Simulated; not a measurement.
The cell is HfO₂ as a 2H monolayer; cell and atoms were relaxed with r2SCAN. The sheet's in-plane cell has a = 3.096 Å, b = 3.096 Å (γ = 120.0°), and its outermost atoms lie 2.31 Å apart along the normal. Hf is surrounded by 6 O at 2.13 Å; O is surrounded by 3 Hf at 2.13 Å.

```
CELL_PARAMETERS angstrom
3.09594 0.00000 0.00000
-1.54797 2.68116 0.00000
0.00000 0.00000 29.68409
ATOMIC_POSITIONS crystal
Hf 0.33333 0.66667 0.30319
O 0.66667 0.33333 0.34204
O 0.66667 0.33333 0.26435
```
Periodic in the plane only; c spans the vacuum.

3 runs of the program on this cell differ in the functional (and in the settings that go with it). Levels are in eV from each run's valence top; v1 is the last filled band, c1 the first empty one.

Run A, mean stress +2.2 N/m (compression positive):
```tsv
point	v4	v3	v2	v1	c1	c2
Γ	-3.19	-1.77	-1.77	-0.22	3.68	5.44
M	-2.93	-2.86	-1.62	-0.09	2.51	6.46
K	-2.84	-2.62	-1.47	-0.24	2.13	5.04
```

Run B, mean stress +4.3 N/m (compression positive):
```tsv
point	v4	v3	v2	v1	c1	c2
Γ	-3.22	-1.52	-1.52	-0.29	13.41	14.29
M	-3.15	-3.03	-1.47	-0.20	12.30	17.72
K	-3.62	-2.68	-1.23	-0.40	12.02	15.91
```

Run C, mean stress +0.5 N/m (compression positive):
```tsv
point	v4	v3	v2	v1	c1	c2
Γ	-3.27	-1.74	-1.74	-0.22	5.91	8.02
M	-3.04	-3.02	-1.61	-0.12	4.74	9.14
K	-3.10	-2.69	-1.44	-0.29	4.37	7.60
```

**Question.** Match the runs to PBE, PBE0, Hartree-Fock.

**Answer.** A is PBE, B is Hartree-Fock, C is PBE0. In order of the gap: PBE 2.06, PBE0 4.31, Hartree-Fock 11.98 eV.

Spin-unpolarised throughout. Whether this structure exists isn't addressed.

No spin-orbit coupling is included; it can move band edges with weight on the heavy atoms by tenths of an eV.

The stress of a hybrid is loosely converged in these runs.

The meshes of the hybrids are coarse, so their gaps aren't converged to the digits shown.

Cost: 5 timed runs behind this (inputs of 3 atoms) took 7.1 to 26 s of wall time each (median 9 s), on 2 threads of AMD EPYC 7R13 (Zen 3), plus one NVIDIA H100 GPU for 4 of the runs. Of these: PBE band structure, 7.1 s on 2 threads; r2SCAN relaxation, 7.5 s on one NVIDIA H100 GPU, with 2 threads; PBE relaxation, 9 s on one NVIDIA H100 GPU, with 2 threads; PBE0 single point, 23 s on one NVIDIA H100 GPU, with 2 threads. The times give a sense of scale, and aren't a controlled comparison. The hosts were shared, and the program was a development build.
